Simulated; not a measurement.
The calculation used an electronic-structure code, DFT PBE, scalar-relativistic, plane waves, PAW. Several structures of ScGa2N3 from a search were relaxed, and the powder pattern of one of them was computed from 10° to 70° in 2θ (λ = 1.5406 Å).

Cu Kα1 powder pattern (kinematic, no thermal factors).
```json
{"2θ (°)": "17.71", "relative intensity": "8"}
{"2θ (°)": "17.72", "relative intensity": "3"}
{"2θ (°)": "24.58", "relative intensity": "7"}
{"2θ (°)": "30.94", "relative intensity": "48"}
{"2θ (°)": "30.95", "relative intensity": "25"}
{"2θ (°)": "34.17", "relative intensity": "55"}
{"2θ (°)": "35.46", "relative intensity": "100"}
{"2θ (°)": "35.47", "relative intensity": "48"}
{"2θ (°)": "38.74", "relative intensity": "2"}
{"2θ (°)": "39.91", "relative intensity": "3"}
{"2θ (°)": "46.76", "relative intensity": "21"}
{"2θ (°)": "46.76", "relative intensity": "12"}
{"2θ (°)": "51.33", "relative intensity": "2"}
{"2θ (°)": "55.02", "relative intensity": "16"}
{"2θ (°)": "55.04", "relative intensity": "33"}
{"2θ (°)": "62.01", "relative intensity": "30"}
{"2θ (°)": "62.02", "relative intensity": "15"}
{"2θ (°)": "64.48", "relative intensity": "5"}
{"2θ (°)": "64.50", "relative intensity": "2"}
{"2θ (°)": "65.05", "relative intensity": "1"}
{"2θ (°)": "66.39", "relative intensity": "14"}
{"2θ (°)": "66.40", "relative intensity": "28"}
{"2θ (°)": "67.19", "relative intensity": "15"}
{"2θ (°)": "67.21", "relative intensity": "8"}
```

**Question.** Which structure gives it?
A. Space group P3m1 (No. 156), trigonal, a = 3.295 Å, c = 8.113 Å. Sc has 4 N at 2.05–2.13 Å; Ga on its first site is surrounded by 4 N at 1.97–2.00 Å; around N on its first site lie 1 Ga at 1.97 Å and 3 Sc at 2.05 Å; 3 more sites not described.
B. Space group Cmc2_1 (No. 36), orthorhombic, a = 10.005 Å, b = 5.774 Å, c = 5.244 Å. Around Sc lie 4 N at 2.10–2.13 Å; Ga has 4 N at 1.97–1.99 Å; N on a site of symmetry 1 is surrounded by 3 Ga at 1.97 Å and 1 Sc at 2.10 Å; 1 more site not described.
C. Space group Immm (No. 71), orthorhombic, a = 3.070 Å, b = 4.464 Å, c = 9.100 Å. Sc has 6 N at 2.21–2.23 Å, 10 Ga at 3.02–3.11 Å and 2 Sc at 3.07 Å; Ga is surrounded by 6 N at 2.09–2.23 Å, 5 Sc at 3.02–3.11 Å and 7 Ga at 3.07–3.09 Å; N on a site of symmetry mm2 has 2 Ga at 2.09 Å, 2 Sc at 2.21 Å and 2 Ga at 2.23 Å; 1 more site not described.

**Answer.** B. Its strongest line, at 2θ = 35.46°, has d = λ/(2 sin θ) = 2.530 Å and is the (3 1 1) reflection of the conventional Cmc2_1 cell with a = 10.005 Å, b = 5.774 Å, c = 5.244 Å. The others have their strongest lines at 33.3° (P3m1); 41.8° (Immm). In energy it is the lowest of those shown.

These are computed cells and needn't be stable.

Cost: 3 of the runs behind this (PBE cell relaxation; inputs of 6 to 12 atoms) took 78 s to 4.7 min of wall time each, on one thread of AMD EPYC 7R43 (Zen 3). Launch command: `dft run input.yaml --threads 1 --pin off --max-ram 2560MiB --backend cpu --events-out ev --progress --plain --runs-dir out`. The hosts were shared, so the times are rough. The program was a development build.
